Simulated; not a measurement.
# CuO (P6_3mc): settings compared, part 2 of 2

Earlier steps stand in the parts before.

## 4. Band structure, PBE+U

File input.yaml:

```yaml
crystal:
  lattice:
    - [3.28802443, 0.0, 0.0]
    - [-1.64401221, 2.84751268, 0.0]
    - [0.0, 0.0, 5.38502486]
  atoms:
    - { symbol: Cu, position: [0.6666666667, 0.3333333333, 0.0] }
    - { symbol: Cu, position: [0.3333333333, 0.6666666667, 0.5] }
    - { symbol: O, position: [0.6666666667, 0.3333333333, 0.6252] }
    - { symbol: O, position: [0.3333333333, 0.6666666667, 0.1252] }
hamiltonian:
  xc: pbe
  pseudopotentials: { kind: paw }
  hubbard: { sites: [{ species: Cu, l: d, u_eff: 2.0 }] }
kpoints:
  mp_grid: { grid: [9, 9, 5] }
  band_path:
    path:
      - [[0.0, 0.0, 0.0], [0.5, 0.0, 0.0], [0.3333333333, 0.3333333333, 0.0], [0.0, 0.0, 0.0], [0.0, 0.0, 0.5], [0.5, 0.0, 0.5], [0.3333333333, 0.3333333333, 0.5], [0.0, 0.0, 0.5]]
      - [[0.5, 0.0, 0.5], [0.5, 0.0, 0.0]]
      - [[0.3333333333, 0.3333333333, 0.0], [0.3333333333, 0.3333333333, 0.5]]
    npoints: 14
scf:
  occupations: { method: fermi_dirac, width: 0.05 }
  n_extra_bands: 10
output:
  forces: true
  stress: true
  eigenvalues: true
  fatbands: false
```

Potentials or basis: built-in PAW.

The run is started by

```console
dft run input.yaml --threads 2 --pin off --max-ram 5632MiB --backend cpu --events-out ev --progress --plain --runs-dir out
```

Output:

```text
Warning: RAYON_NUM_THREADS=2 ignored (pool sized by the plan → 2); use --threads N
Cu: projections on atomic orbitals take those of the free atom [Ne] 3s2 3p6 3d10 4s1, of charge +0.00 (hamiltonian.pseudopotentials.projection_atoms); the dataset's partial waves leave at most 2.0e-6 of an orbital's norm unspanned inside its sphere
O: projections on atomic orbitals take those of the free atom [He] 2s2 2p4, of charge +0.00 (hamiltonian.pseudopotentials.projection_atoms); the dataset's partial waves leave at most 1.9e-8 of an orbital's norm unspanned inside its sphere
scf.n_extra_bands = 10 over 25 filled bands (N_el = 50.0): the run solves 35 bands
Engine: dft, aarch64-unknown-linux-gnu
Pseudopotentials: kind: paw
Pseudopotential: Cu, paw, valence charge 19, recommended cutoff 420 eV (normal), Cu.paw
Pseudopotential: O, paw, valence charge 6, recommended cutoff 420 eV (normal), O.paw
Functional definition: PBE
  parameter kappa = 0.804
  parameter beta = 0.06672455060314922
  exchange = pbe_x(kappa = kappa, mu = beta*pi^2/3)
  correlation = pbe_c(beta = beta)
[... 48 lines left out ...]
  E_vhub       = -16.979657  (the Hubbard potential's part of the band-sum identity)
  E_paw        = -3645.571217  (= ΣΔE_a)
  E_vpaw       = -981.928885  (= ΣTr[D̂ρ^β])
  E_aug_tail   = 0.005518  (compensation charges beyond the density's cutoff)
  E_ewald      = -6191.243701
  E_smearing   = -0.047547  (= −TS)
  E_closure    = -0.000000  (closes the sum)
  Σ components = -14380.761365   (vs F -14380.761365, Δ=0.00e0)
--- Forces (eV/Å), atoms counted from 1 ---
  atom   1  Cu    -0.00000000    -0.00000000    -0.07176470
  atom   2  Cu    -0.00000000     0.00000000    -0.07176470
  atom   3  O      0.00000000     0.00000000     0.07183098
  atom   4  O     -0.00000000     0.00000000     0.07183098
  max |Σ_I F_I| component: 1.33e-4 eV/Å
--- Stress (GPa, compression-positive) ---
       -8.790391       0.000000      -0.000000
        0.000000      -8.790391      -0.000000
       -0.000000      -0.000000      -7.139204
  P = ⅓ Tr σ = -8.2400 GPa (-82.400 kbar)
--- Band table (eV; the first three rows and the last of 36) ---
  k-point 0: bands = ["-103.2774", "-103.2774", "-60.6730", "-60.6730", "-60.6723", "-60.6723", "-60.6411", "-60.6368", "-10.0941", "-9.5813", "2.8364", "3.6039", "3.6039", "3.6078", "3.8051", "3.8051", "5.6625", "5.6625", "5.9617", "5.9617", "6.1866", "8.0043", "8.0043", "8.6390", "8.7532", "8.7532", "9.2446", "13.9636", "15.9825", "21.8026", "21.8026", "22.3669", "22.8700", "22.8700", "25.0163"]
  k-point 1: bands = ["-103.2774", "-103.2774", "-60.6729", "-60.6729", "-60.6724", "-60.6724", "-60.6407", "-60.6372", "-10.0460", "-9.6312", "2.8472", "3.4709", "3.6154", "3.6154", "3.7772", "3.7772", "5.6986", "5.6986", "5.9427", "5.9427", "6.4183", "8.0749", "8.0749", "8.1914", "8.6820", "8.6820", "9.9122", "13.3690", "16.5700", "21.2144", "21.8067", "21.8067", "22.6361", "22.6361", "25.4749"]
  k-point 2: bands = ["-103.2774", "-103.2773", "-60.6728", "-60.6728", "-60.6726", "-60.6726", "-60.6396", "-60.6383", "-9.9192", "-9.7608", "2.9444", "3.1820", "3.6527", "3.6527", "3.7141", "3.7141", "5.7868", "5.7868", "5.8813", "5.8813", "6.9691", "7.5977", "8.2621", "8.2621", "8.4946", "8.4946", "11.0236", "12.2430", "17.7747", "19.3660", "21.9062", "21.9062", "22.2063", "22.2063", "26.2016"]
  k-point 35: bands = ["-103.2772", "-103.2772", "-60.6754", "-60.6754", "-60.6751", "-60.6748", "-60.6386", "-60.6386", "-9.4609", "-9.4609", "3.1547", "3.1547", "3.4133", "3.4900", "4.2736", "4.2736", "5.6504", "5.7059", "6.0962", "6.0962", "6.4051", "6.4051", "6.5970", "6.9416", "7.5244", "7.5244", "16.2893", "16.2956", "16.4696", "16.4696", "17.3474", "17.3474", "22.8784", "24.2317", "24.2317"]
Occupation matrices written to <dir>
```

bands.tsv:

```text
# k_distance	band_0	band_1	band_2	band_3	band_4	band_5	band_6	band_7	band_8	band_9	band_10	band_11	band_12	band_13	band_14	band_15	band_16	band_17	band_18	band_19	band_20	band_21	band_22	band_23	band_24	band_25	band_26	band_27	band_28	band_29	band_30	band_31	band_32	band_33	band_34
[... 149 lines left out ...]
7.778595	-111.248938	-111.248938	-68.647174	-68.647174	-68.646727	-68.646727	-68.610359	-68.610359	-17.431811	-17.431811	-4.852872	-4.852872	-4.522635	-4.522635	-3.689471	-3.689471	-2.293274	-2.293274	-1.813486	-1.813486	-1.603931	-1.603931	-1.202843	-1.202843	-0.421348	-0.421348	8.319008	8.319008	8.654860	8.654860	9.111602	9.111602	15.805892	15.805892	16.493589
```

occupation_matrices:

```text
# The occupation matrices of the corrected shells as a run of the program 0.0.0 ended. An entry of
# hamiltonian.hubbard.sites starts from them by `starting_ns: <path of this file>`, where that key's refused
# combinations let it.
# Free energy -14380.761365 eV.
# projection_atom_Cu: [Ne] 3s2 3p6 3d10 4s1
[... 26 lines left out ...]
  site1_d:
    matrix:
      - [0.929579253819354, 5.285485590866834e-19, -4.217546450968612e-17, 1.5558301175166989e-16, 3.469446951953614e-17]
      - [3.1170812458958252e-19, 0.961134438134863, 1.0842021724855044e-17, -8.677773387019694e-11, -0.03294675437178598]
      - [-4.233809483555895e-17, 2.461138931542095e-17, 0.9611344381348634, -0.03294675437178585, 8.677773527965976e-11]
      - [1.562335330551612e-16, -8.677773408703737e-11, -0.03294675437178585, 0.9418676695117989, 1.22514845490862e-17]
      - [3.3176586478056436e-17, -0.03294675437178598, 8.677773506281933e-11, 1.5287250632045613e-17, 0.9418676695117987]
```

It took 10 s on 2 threads of Arm Neoverse V1, shared host; peak memory 0.42 GiB.

What came out:

* Free energy: -14380.7614 eV
* Pressure: -8.2 GPa
* Largest force: 0.072 eV/Å
* Band gap on the k mesh: none (metal or under the smearing width)

Forces in eV/Å, atoms in the order of the input:
```
Cu   0.000  0.000 -0.072
Cu   0.000  0.000 -0.072
O    0.000  0.000  0.072
O    0.000  0.000  0.072
```

Levels at the corners of the path, in eV from the Fermi level:
| point | band 23 | band 24 | band 25 | band 26 | band 27 | band 28 | band 29 | band 30 |
| --- | --- | --- | --- | --- | --- | --- | --- | --- |
| Γ | 0.03 | 0.67 | 0.78 | 0.78 | 1.27 | 5.99 | 8.01 | 13.83 |
| M | -1.33 | -1.11 | -0.19 | 0.03 | 6.27 | 7.17 | 8.14 | 9.34 |
| K | -1.42 | -0.67 | -0.67 | -0.64 | 8.08 | 8.08 | 8.32 | 8.35 |
| Γ | 0.03 | 0.67 | 0.78 | 0.78 | 1.27 | 5.99 | 8.01 | 13.83 |
| A | 0.41 | 0.41 | 0.41 | 0.41 | 3.66 | 3.66 | 10.55 | 10.55 |
| L | -0.49 | -0.49 | -0.46 | -0.46 | 6.37 | 6.37 | 8.56 | 8.56 |
| H | -1.20 | -1.20 | -0.42 | -0.42 | 8.32 | 8.32 | 8.65 | 8.65 |
| A | 0.41 | 0.41 | 0.41 | 0.41 | 3.66 | 3.66 | 10.55 | 10.55 |
| L | -0.49 | -0.49 | -0.46 | -0.46 | 6.37 | 6.37 | 8.56 | 8.56 |
| M | -1.33 | -1.11 | -0.19 | 0.03 | 6.27 | 7.17 | 8.14 | 9.34 |
| K | -1.42 | -0.67 | -0.67 | -0.64 | 8.08 | 8.08 | 8.32 | 8.35 |
| H | -1.20 | -1.20 | -0.42 | -0.42 | 8.32 | 8.32 | 8.65 | 8.65 |

Eigenvalues of the final occupation matrices:
| site | spin | trace | eigenvalues |
| --- | --- | --- | --- |
| site 1 | 1 | 4.74 | 0.92 0.92 0.93 0.99 0.99 |
| site 2 | 1 | 4.74 | 0.92 0.92 0.93 0.99 0.99 |

Caveat: the pressure holds a Pulay correction of +0.6 GPa for the finite cutoff; the run has no spin polarisation; U without spin polarisation on a metal has little footing.

## 5. Band structure, PBE+U

input.yaml: that of step 4 with these lines changed.

```diff
@@ -13,3 +13,3 @@
   pseudopotentials: { kind: paw }
-  hubbard: { sites: [{ species: Cu, l: d, u_eff: 2.0 }] }
+  hubbard: { sites: [{ species: Cu, l: d, u_eff: 3.0 }] }
 kpoints:
```

The run is started by

```console
dft run input.yaml --threads 2 --pin off --max-ram 5632MiB --backend cpu --events-out ev --progress --plain --runs-dir out
```

Wall time 10 s (2 threads of Arm Neoverse V1, shared host); peak memory 0.42 GiB.

Results (log left out):

```yaml
Free_energy: -14380.2836 eV
Pressure: -7.7 GPa
Largest_force: 0.070 eV/Å
Band_gap_on_the_k_mesh: none (metal or under the smearing width)
```

Forces on the atoms (eV/Å):
```
Cu   0.000  0.000 -0.070
Cu   0.000  0.000 -0.070
O    0.000  0.000  0.070
O    0.000  0.000  0.070
```

Stress tensor (GPa, compression positive):
```
-8.28  0.00  0.00
 0.00 -8.28  0.00
 0.00  0.00 -6.52
```

Levels at the corners of the path, in eV from the Fermi level:
| point | band 24 | band 25 | band 26 | band 27 | band 28 | band 29 |
| --- | --- | --- | --- | --- | --- | --- |
| Γ | 0.68 | 0.80 | 0.80 | 1.44 | 6.17 | 8.16 |
| M | -1.15 | -0.21 | 0.03 | 6.44 | 7.33 | 8.33 |
| K | -0.71 | -0.71 | -0.65 | 8.25 | 8.25 | 8.48 |
| Γ | 0.68 | 0.80 | 0.80 | 1.44 | 6.17 | 8.16 |
| A | 0.42 | 0.42 | 0.42 | 3.82 | 3.82 | 10.73 |
| L | -0.50 | -0.47 | -0.47 | 6.55 | 6.55 | 8.71 |
| H | -1.26 | -0.43 | -0.43 | 8.49 | 8.49 | 8.84 |
| A | 0.42 | 0.42 | 0.42 | 3.82 | 3.82 | 10.73 |
| L | -0.50 | -0.47 | -0.47 | 6.55 | 6.55 | 8.71 |
| M | -1.15 | -0.21 | 0.03 | 6.44 | 7.33 | 8.33 |
| K | -0.71 | -0.71 | -0.65 | 8.25 | 8.25 | 8.48 |
| H | -1.26 | -0.43 | -0.43 | 8.49 | 8.49 | 8.84 |

Eigenvalues of the final occupation matrices:
```csv
site,spin,trace,eigenvalues
site 1,1,4.75,0.92 0.92 0.93 0.99 0.99
site 2,1,4.75,0.92 0.92 0.93 0.99 0.99
```

Caveat: the pressure holds a Pulay correction of +0.6 GPa for the finite cutoff; the run has no spin polarisation; U without spin polarisation on a metal has little footing.

## 6. Band structure, PBE+U

input.yaml: that of step 5 with these lines changed.

```diff
@@ -13,3 +13,3 @@
   pseudopotentials: { kind: paw }
-  hubbard: { sites: [{ species: Cu, l: d, u_eff: 3.0 }] }
+  hubbard: { sites: [{ species: Cu, l: d, u_eff: 4.0 }] }
 kpoints:
@@ -29,2 +29,6 @@
   eigenvalues: true
-  fatbands: false
+  fatbands: true
+  write_density: true
+  write_potential: true
+  elf: true
+  volumetric_format: npy
```

Potentials or basis: built-in PAW.

The run is started by

```console
dft run input.yaml --threads 2 --pin off --max-ram 5632MiB --backend cpu --events-out ev --progress --plain --runs-dir out
```

It took 14 s on 2 threads of Arm Neoverse V1, shared host; peak memory 0.45 GiB.

The run converged. Its results:

```yaml
Free_energy: -14379.8316 eV
Pressure: -7.1 GPa
Largest_force: 0.069 eV/Å
Band_gap_on_the_k_mesh: none (metal or under the smearing width)
```

Forces on the atoms (eV/Å):
```
Cu   0.000  0.000 -0.069
Cu   0.000  0.000 -0.069
O    0.000  0.000  0.069
O    0.000  0.000  0.069
```

Stress tensor (GPa, compression positive):
```
-7.69  0.00  0.00
 0.00 -7.69  0.00
 0.00  0.00 -5.84
```

Levels at the corners of the path, in eV from the Fermi level:
```csv
point,band 24,band 25,band 26,band 27,band 28,band 29
Γ,0.69,0.81,0.81,1.61,6.35,8.31
M,-1.19,-0.22,0.04,6.60,7.49,8.51
K,-0.75,-0.75,-0.66,8.41,8.41,8.64
Γ,0.69,0.81,0.81,1.61,6.35,8.31
A,0.43,0.43,0.43,3.97,3.97,10.90
L,-0.51,-0.48,-0.48,6.72,6.72,8.87
H,-1.30,-0.44,-0.44,8.65,8.65,9.02
A,0.43,0.43,0.43,3.97,3.97,10.90
L,-0.51,-0.48,-0.48,6.72,6.72,8.87
M,-1.19,-0.22,0.04,6.60,7.49,8.51
K,-0.75,-0.75,-0.66,8.41,8.41,8.64
H,-1.30,-0.44,-0.44,8.65,8.65,9.02
```

Eigenvalues of the final occupation matrices:
| site | spin | trace | eigenvalues |
| --- | --- | --- | --- |
| site 1 | 1 | 4.77 | 0.93 0.93 0.94 0.99 0.99 |
| site 2 | 1 | 4.77 | 0.93 0.93 0.94 0.99 0.99 |

Caveat: the pressure holds a Pulay correction of +0.6 GPa for the finite cutoff; the run has no spin polarisation; U without spin polarisation on a metal has little footing.

## 7. The runs side by side

| level | U | hubbard projectors | double counting | gap on the mesh (eV) | pressure (GPa) | largest force (eV/Å) |
| --- | --- | --- | --- | --- | --- | --- |
| PBE | - | - | - | none | -9.1 | 0.07 |
| PBE+U | Cu d U = 1 eV | ortho-atomic (the default) | fll (the default) | none | -8.7 | 0.07 |
| PBE+U | Cu d U = 2 eV | ortho-atomic (the default) | fll (the default) | none | -8.2 | 0.07 |
| PBE+U | Cu d U = 3 eV | ortho-atomic (the default) | fll (the default) | none | -7.7 | 0.07 |
| PBE+U | Cu d U = 4 eV | ortho-atomic (the default) | fll (the default) | none | -7.1 | 0.07 |

Alike in all rows: task band structure; potentials or basis built-in PAW; no spin polarisation; cell as given; k mesh 9 × 9 × 5; cutoff (eV) 420; smearing fermi-dirac 0.05 eV.

Every run on the cell as given and a fine mesh finds a metal. The pressure there spans -9.1 GPa (PBE) to -7.1 GPa (PBE+U); a positive pressure means that this level wants a larger cell, a negative one a smaller.

Caveats: the run has no spin polarisation; U without spin polarisation on a metal has little footing (some runs); semilocal functionals often make such compounds metallic where correlation or magnetic order opens a gap, which also shifts bond lengths (some runs).

Absolute energies hang on the potentials; compare differences alone.
